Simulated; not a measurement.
Molecular dynamics on a 1×1×1 supercell (4 atoms) of Cd₂SeS (ordering on zincblende), relaxed with r2SCAN. Forces come from PBE in a PAW code: a Nosé-Hoover thermostat at fixed volume, 100 K, steps of 2 fs. Computed, non-magnetic; the trajectory is short and the cell small, so nothing here is a converged average. The structure comes from a prototype and may be hypothetical.

```yaml
crystal:
  lattice:
    - [2.1225876971, 1.2254765783, 6.9423767786]
    - [-2.1225876971, 1.2254765783, 6.9423767786]
    - [0.0, -2.4509531567, 6.9423767786]
  atoms:
    - { symbol: S, position: [-0.0006849229, -0.0006849229, -0.0006849229] }
    - { symbol: Se, position: [0.5008635071, 0.5008635071, 0.5008635071] }
    - { symbol: Cd, position: [0.6283811693, 0.6283811693, 0.6283811693] }
    - { symbol: Cd, position: [0.1214402467, 0.1214402467, 0.1214402467] }
kpoints:
  mp_grid: { grid: [4, 4, 4] }
hamiltonian:
  xc: pbe
scf:
  occupations: { method: fermi_dirac, width: 0.02 }
md:
  ensemble: nvt_nose_hoover
  temperature: 100
  timestep: 2.0
  n_steps: 40
  initial_velocities: maxwell_boltzmann
  seed: 3656
```

Run as `dft run input.yaml --threads 4 --pin off --max-ram 3686MiB --backend cpu --events-out ev --progress --plain --runs-dir out`.

```
step  t (fs)  T (K)  free energy F from step 0 (meV/atom)  kinetic energy (meV/atom)  largest force (eV/Å)
   0       0    100                                   0.0                        9.7                  0.02
   1       2     99                                   0.1                        9.6                  0.06
   2       4     98                                   0.2                        9.5                  0.09
   3       6     95                                   0.5                        9.2                  0.13
   4       8     92                                   0.8                        8.9                  0.17
   5      10     87                                   1.2                        8.5                  0.20
   6      12     83                                   1.7                        8.0                  0.23
   7      14     77                                   2.2                        7.5                  0.27
   8      16     72                                   2.8                        6.9                  0.30
   9      18     66                                   3.4                        6.4                  0.33
  10      20     59                                   4.0                        5.8                  0.36
  11      22     53                                   4.6                        5.2                  0.39
  12      24     47                                   5.2                        4.6                  0.41
  13      26     41                                   5.7                        4.0                  0.43
  14      28     36                                   6.3                        3.5                  0.46
  15      30     31                                   6.8                        3.0                  0.47
  16      32     26                                   7.2                        2.5                  0.49
  17      34     22                                   7.6                        2.2                  0.51
  18      36     19                                   7.9                        1.9                  0.52
  19      38     17                                   8.2                        1.6                  0.53
  20      40     15                                   8.4                        1.5                  0.53
  21      42     14                                   8.4                        1.4                  0.54
  22      44     14                                   8.5                        1.4                  0.54
  23      46     15                                   8.4                        1.5                  0.54
  24      48     17                                   8.2                        1.6                  0.54
  25      50     19                                   8.0                        1.9                  0.53
  26      52     22                                   7.8                        2.2                  0.52
  27      54     26                                   7.4                        2.5                  0.51
  28      56     30                                   7.0                        2.9                  0.50
  29      58     35                                   6.6                        3.4                  0.48
  30      60     41                                   6.1                        3.9                  0.47
  31      62     46                                   5.7                        4.5                  0.44
  32      64     52                                   5.2                        5.0                  0.42
  33      66     58                                   4.7                        5.6                  0.40
  34      68     64                                   4.2                        6.2                  0.37
  35      70     69                                   3.8                        6.7                  0.34
  36      72     75                                   3.4                        7.2                  0.33
  37      74     80                                   3.0                        7.7                  0.32
  38      76     84                                   2.7                        8.2                  0.31
  39      78     88                                   2.4                        8.6                  0.30
  40      80     92                                   2.3                        8.9                  0.29
```

The temperature starts at 100 K, is lowest at step 21 (14 K, 42 fs) and ends at 92 K. The atoms start on their lattice sites with kinetic energy alone, so much of it first passes into potential energy. By the last step the atoms have moved 0.04 Å in the root mean square, the drift of the whole cell taken out, 0.05 Å at most.

Positions (Å) and forces (eV/Å) at step 40:
```
S    0.029  -0.010  -0.023     0.001  -0.055   0.101
Se  -0.027   0.030  10.415     0.038  -0.123   0.125
Cd   0.036  -0.028  13.074    -0.028   0.073   0.047
Cd  -0.026   0.010   2.557    -0.011   0.104  -0.273
```

Time and hardware: the PBE dynamics run behind this (4 atoms in its input) needed 72 s on 4 threads (processor not recorded). The program was a development build.
